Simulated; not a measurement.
**TlCl**

```
CELL_PARAMETERS angstrom
5.48912 0.00000 0.00000
-2.74456 4.75372 0.00000
0.00000 0.00000 6.49653
ATOMIC_POSITIONS crystal
Tl 0.33333 0.66667 0.93818
Tl 0.66667 0.33333 0.43818
Cl 0.33333 0.66667 0.43782
Cl 0.66667 0.33333 0.93782
```

Atoms are numbered in the order listed.

The cell was built from the wurtzite type and relaxed in the same program, and has space group P6_3/mmc; it needn't be a known or the stable phase. The relaxation left the symmetry of that type.

No spin–orbit coupling, which matters for the heavy atoms here.

All numbers are computed: DFT, PBE, all-electron LAPW, scalar-relativistic; DFT, PBE, PAW with the program's default frozen-core files, scalar-relativistic; DFT, PBE, all-electron PAW with datasets made for the crystal, scalar-relativistic.

For LAPW: a Γ-centred 9×9×5 k mesh, Fermi–Dirac smearing of 0.05 eV, basis error target 1 meV/atom, no spin polarisation. PAW takes a cutoff of 420 eV at this cell. The crystal-made all-electron datasets (AE datasets) take a cutoff of 240 eV at this cell. The runs share mesh, smearing and spin set-up. Values come from LAPW unless marked.

No spin–orbit coupling: at heavy atoms the gradients can be off by tens of per cent for that reason.

| Item | Value |
| --- | --- |
| Pressure at this cell | 0.1 kbar |
| Volume per atom | 42.38 Å³ |

(1) Field gradients Vzz (crystal-made datasets): what does the calculation give?

(2) Löwdin charges (with 0.04 e of the cell spilling out of the atomic basis, so their sizes and signs hang on that basis): what does the calculation give?

(3) Give the computed value. Band gap.

(4) Give the computed value. Smallest direct gap on the path.

(5) Bader charges (from the PAW run): what does the calculation give?

## Answers

(1) Tl1 -0.95 (η = 0.00), Cl3 0.10 (η = 0.00) in 10²¹ V/m².

(2) Tl1 0.35, Cl3 -0.33 e.

(3) 3.37 eV, indirect from H (0.333, 0.333, 0.5) to L (0.5, 0, 0.5).

(4) 3.44 eV.

(5) Tl1 +0.72, Cl3 -0.72 e.

Timing: 3 timed runs behind this (inputs of 4 atoms) took 24 to 50 s of wall time each, on one thread (processor not recorded). Launch command: `dft run input.yaml --threads 1 --pin off --max-ram 3072MiB --backend cpu --events-out ev --progress --plain --runs-dir out`. The program was a development build.
